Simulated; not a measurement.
input.yaml

```yaml
crystal:
  lattice:
    - [4.4838843717, 0.0, 0.0]
    - [-2.2419421859, 3.8831577736, 0.0]
    - [0.0, 0.0, 2.686472392]
  atoms:
    - { symbol: Zn, position: [0.0, 1.0, 0.0] }
    - { symbol: Zn, position: [0.3333333333, 0.6666666667, 0.5] }
    - { symbol: Zn, position: [0.6666666667, 0.3333333333, 0.5] }
hamiltonian:
  xc: pbe
  pseudopotentials:
    kind: paw
    paw:
      Zn: "pseudopotentials/Zn.paw"
basis:
  ecutwfc: 420
  fft_grid_basis: typed
kpoints:
  mp_grid: { grid: [11, 11, 15], shift: [0, 0, 0] }
magnetization:
  spin_polarized: false
scf:
  occupations: { method: fermi_dirac, width: 0.1 }
```

Output

```
Engine: dft, x86_64-unknown-linux-gnu
Pseudopotentials: kind: paw
Pseudopotential: Zn, paw, valence charge 12, recommended cutoff 420 eV (normal) 
Functional definition: PBE
  parameter kappa = 0.804
  parameter beta = 0.06672455060314922
  exchange = pbe_x(kappa = kappa, mu = beta*pi^2/3)
  correlation = pbe_c(beta = beta)
Crystal: 3 atoms, lattice volume = 46.776 Å³
Basis set: ecut = 420 eV, 927 PW (Γ)
Bands: 22, of which v1, the nominal top of the filled ones, is band 18 counted from 1 (17 counted from 0)
Symmetry: 24 space group operations
Space group: P6/mmm (ITA 191), of the structure as read, at distance tolerance 3.6e-5 Å
k-points: 128 of 1815
Non-local potential: Zn, projectors of the file, l = 0: 2, l = 1: 2, l = 2: 3, l = 3: 1
PAW form: soft (Blöchl's): semilocal exchange-correlation on the pseudo side does not see the compensation charge
PAW one-centre angular grid: Zn, 590 points (default); XC on 64 Gauss nodes
Initial density: superposition of atomic densities (neutral atoms: chi_scale 0, normalization atom), corrected by the library's trained network
Initial wavefunctions: pseudopotential atomic-orbital guess
Functional: x = pbe(κ = 0.804, μ = 0.2195149727645171), c = pbe(β = 0.06672455060314922)
SCF iter   1: F=—  HF=-9956.816307 eV  |F-HF|=—  |Δ(HF+E_count)|=         —  Δρ=1.88e-3  dr2=1.12e-3  ethr=1.77e-3  ⟨swp⟩=5.6  Hψ=12514  notcnv=0
SCF iter   2: F=—  HF=-9956.816828 eV  |F-HF|=—  |Δ(HF+E_count)|=   5.21e-4  Δρ=6.11e-4  dr2=9.51e-5  ethr=3.10e-6  ⟨swp⟩=2.1  Hψ=6055  notcnv=0
SCF iter   3: F=—  HF=-9956.816804 eV  |F-HF|=—  |Δ(HF+E_count)|=   2.40e-5  Δρ=3.61e-4  dr2=3.48e-5  ethr=2.64e-7  ⟨swp⟩=2.0  Hψ=5091  notcnv=0
SCF iter   4: F=—  HF=-9956.816828 eV  |F-HF|=—  |Δ(HF+E_count)|=   2.45e-5  Δρ=1.82e-4  dr2=1.44e-5  ethr=9.67e-8  ⟨swp⟩=2.0  Hψ=5118  notcnv=0
SCF iter   5: F=—  HF=-9956.816825 eV  |F-HF|=—  |Δ(HF+E_count)|=   3.13e-6  Δρ=6.55e-5  dr2=6.90e-7  ethr=3.99e-8  ⟨swp⟩=2.0  Hψ=5065  notcnv=0
SCF iter   6: F=—  HF=-9956.816826 eV  |F-HF|=—  |Δ(HF+E_count)|=   1.07e-6  Δρ=2.50e-5  dr2=1.18e-7  ethr=1.92e-9  ⟨swp⟩=2.0  Hψ=5074  notcnv=0
SCF iter   7: F=-9956.816826 eV  HF=-9956.816826 eV  |F-HF|=1.38e-9  |Δ(HF+E_count)|=   1.17e-7  Δρ=1.93e-6  dr2=6.25e-10  ethr=2.78e-10  ⟨swp⟩=3.0  Hψ=7579  notcnv=0
SCF 1 converged in 7 iterations: F = -9956.816826 eV  dr2 = 6.25e-10
SCF converged after 7 iterations
Free energy (F): -9956.816826 eV
Harris-Foulkes:  -9956.816826 eV  (|F-HF|=1.38e-9)
Internal energy: -9956.783251 eV  (E = F + TS)
E sigma→0 (E₀):  -9956.800039 eV
Entropy (-TS):   -0.033575 eV (-11.192 meV/atom)
Fermi energy:    10.763537 eV
--- Per-component energies (eV) ---
  E_band       = 136.535993
  E_kinetic    = 392.404209
  E_local      = -4652.591510  (includes V_loc(G=0)·N_el)
  E_nonlocal   = 1832.788889
  E_hartree    = 1948.834162
  E_xc         = -412.549509
  E_vxc        = -157.000758  (∫ρ·V_xc dr)
  E_paw        = -5475.272981  (= ΣΔE_a)
  E_vpaw       = -1176.731638  (= ΣTr[D̂ρ^β])
  E_aug_tail   = -0.001122  (compensation charges beyond the density's cutoff)
  E_ewald      = -3590.395389
  E_smearing   = -0.033575  (= −TS)
  E_closure    = -0.000000  (closes the sum)
  Σ components = -9956.816826   (vs F -9956.816826, Δ=0.00e0)
```

The run behind this (3 atoms in its input) took 8.8 s (wall time) on one thread (processor not recorded). The program was a development build.
